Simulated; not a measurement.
CaH4 and its competing phases

Theory: DFT PBE, scalar-relativistic, plane waves, PAW. All cells share a 420 eV cutoff and Γ-centred k meshes spaced at most about 0.3 Å⁻¹ (about 0.25 or finer for metals, 2π included). No spin polarisation.

Formation energies are uncorrected and refer to the elements' standard structures at the same level (H₂ as a molecule).

Temperature and zero-point effects are left out. With hydrogen, zero-point motion can shift formation energies by some tens of meV/atom.

The competitors are the elements and 1 reference phase of this chemical system (from databases or known types: CaH2), relaxed at the same level; other known phases may be missing.

The candidate was reached from: random cell.

```
Ca H
1.0
    -2.11907    2.11907    2.60176
     2.11907   -2.11907    2.60176
     2.11907    2.11907   -2.60176
Ca H
1 4
Direct
  0.50000 0.50000 0.00000
  0.50000 0.00000 0.50000
  0.00000 0.50000 0.50000
  0.75000 0.25000 0.50000
  0.25000 0.75000 0.50000
```

Q: Is it stable, and against what?

A: Not stable. Its formation energy is 0.171 eV/atom. The lowest competing mixture at this composition is this:

```tsv
phase	space group	source	share of atoms	ΔE_f (eV/atom)
H₂ gas	-	element	0.4000	0.000
CaH2	Pnma (No. 62)	Materials Project	0.6000	-0.564
```

The mixture lies at -0.338 eV/atom, and the candidate lies 0.51 eV/atom above it. The candidate matches no cell in the subsets of the Crystallography Open Database and the Materials Project at hand. Such a cell could exist only far from equilibrium.
